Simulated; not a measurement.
input.yaml

```yaml
crystal:
  lattice:
    - [5.7067662671, 0.0, 0.0]
    - [-2.8533831335, 4.9422045608, 0.0]
    - [0.0, 0.0, 3.5638922961]
  atoms:
    - { symbol: "Y", position: [1.0, 0.0, 1.0] }
    - { symbol: "Y", position: [0.3333333333, 0.6666666667, 0.5] }
    - { symbol: "Y", position: [0.6666666667, 0.3333333333, 0.5] }
hamiltonian:
  xc: revpbe
  pseudopotentials:
    kind: paw
    paw:
      "Y": "pseudopotentials/Y.paw"
basis:
  ecutwfc: 420
  fft_grid_basis: typed
kpoints:
  mp_grid: { grid: [9, 9, 12], shift: [0, 0, 0] }
magnetization:
  spin_polarized: false
scf:
  occupations: { method: fermi_dirac, width: 0.1 }
```

and its output:

```
Engine: dft, aarch64-unknown-linux-gnu
Pseudopotentials: kind: paw
Pseudopotential: Y, paw, valence charge 11, recommended cutoff 420 eV (normal) 
Functional definition: revPBE
  parameter kappa = 1.245
  parameter beta = 0.06672455060314922
  exchange = pbe_x(kappa = kappa, mu = beta*pi^2/3)
  correlation = pbe_c(beta = beta)
Crystal: 3 atoms, lattice volume = 100.516 Å³
Basis set: ecut = 420 eV, 1955 PW (Γ)
Bands: 21, of which v1, the nominal top of the filled ones, is band 17 counted from 1 (16 counted from 0)
Symmetry: 24 space group operations
Space group: P6/mmm (ITA 191), of the structure as read, at distance tolerance 4.6e-5 Å
k-points: 84 of 972
Non-local potential: Y, projectors of the file, l = 0: 3, l = 1: 2, l = 2: 2, l = 3: 1
PAW form: soft (Blöchl's): semilocal exchange-correlation on the pseudo side does not see the compensation charge
PAW frozen core: Y, regenerated for the run's functional, and the local potential with it (the file was generated under x = pbe(κ = 0.804, μ = 0.2195149727645171), c = pbe(β = 0.06672455060314922))
PAW one-centre angular grid: Y, 590 points (default); XC on 64 Gauss nodes
Initial density: superposition of atomic densities (neutral atoms: chi_scale 0, normalization atom), corrected by the library's trained network
Initial wavefunctions: pseudopotential atomic-orbital guess
Functional: x = revpbe(κ = 1.245, μ = 0.2195149727645171), c = pbe(β = 0.06672455060314922)
SCF iter   1: F=—  HF=-11560.426189 eV  |F-HF|=—  |Δ(HF+E_count)|=         —  Δρ=2.74e-3  dr2=6.78e-3  ethr=1.77e-3  ⟨swp⟩=4.3  Hψ=7168  notcnv=0
SCF iter   2: F=—  HF=-11560.426935 eV  |F-HF|=—  |Δ(HF+E_count)|=   7.46e-4  Δρ=1.74e-3  dr2=2.77e-3  ethr=2.05e-5  ⟨swp⟩=2.1  Hψ=3231  notcnv=0
SCF iter   3: F=—  HF=-11560.428127 eV  |F-HF|=—  |Δ(HF+E_count)|=   1.19e-3  Δρ=3.10e-4  dr2=1.21e-4  ethr=8.39e-6  ⟨swp⟩=2.8  Hψ=2954  notcnv=0
SCF iter   4: F=—  HF=-11560.428122 eV  |F-HF|=—  |Δ(HF+E_count)|=   5.32e-6  Δρ=9.14e-5  dr2=5.54e-6  ethr=3.68e-7  ⟨swp⟩=2.3  Hψ=2484  notcnv=0
SCF iter   5: F=—  HF=-11560.428124 eV  |F-HF|=—  |Δ(HF+E_count)|=   1.75e-6  Δρ=1.40e-5  dr2=1.31e-7  ethr=1.68e-8  ⟨swp⟩=2.2  Hψ=2441  notcnv=0
SCF iter   6: F=-11560.428124 eV  HF=-11560.428124 eV  |F-HF|=3.20e-10  |Δ(HF+E_count)|=   1.57e-7  Δρ=2.81e-6  dr2=9.05e-9  ethr=3.03e-10  ⟨swp⟩=2.0  Hψ=3524  notcnv=0
SCF 1 converged in 6 iterations: F = -11560.428124 eV  dr2 = 9.05e-9
SCF converged after 6 iterations
Free energy (F): -11560.428124 eV
Harris-Foulkes:  -11560.428124 eV  (|F-HF|=3.20e-10)
Internal energy: -11560.234400 eV  (E = F + TS)
E sigma→0 (E₀):  -11560.331262 eV
Entropy (-TS):   -0.193724 eV (-64.575 meV/atom)
Fermi energy:    9.136871 eV
--- Per-component energies (eV) ---
  E_band       = -373.522280
  E_kinetic    = 912.583054
  E_local      = -1869.270426  (includes V_loc(G=0)·N_el)
  E_nonlocal   = 148.345031
  E_hartree    = 593.860845
  E_xc         = -519.222247
  E_vxc        = -594.929204  (∫ρ·V_xc dr)
  E_paw        = -8489.420091  (= ΣΔE_a)
  E_vpaw       = -157.970068  (= ΣTr[D̂ρ^β])
  E_aug_tail   = 0.000010  (compensation charges beyond the density's cutoff)
  E_ewald      = -2336.955420
  E_core_change = -0.155156  (= ΣΔE_core)
  E_smearing   = -0.193724  (= −TS)
  E_closure    = 0.000000  (closes the sum)
  Σ components = -11560.428124   (vs F -11560.428124, Δ=0.00e0)
```

Command:

```sh
dft run input.yaml --threads 2 --pin off --max-ram 5120MiB --backend cpu --events-out ev --progress --plain --runs-dir out
```

On 2 threads of Arm Neoverse V2 (shared host) this took about 2.9 s of wall time and 5.6 s of CPU time.
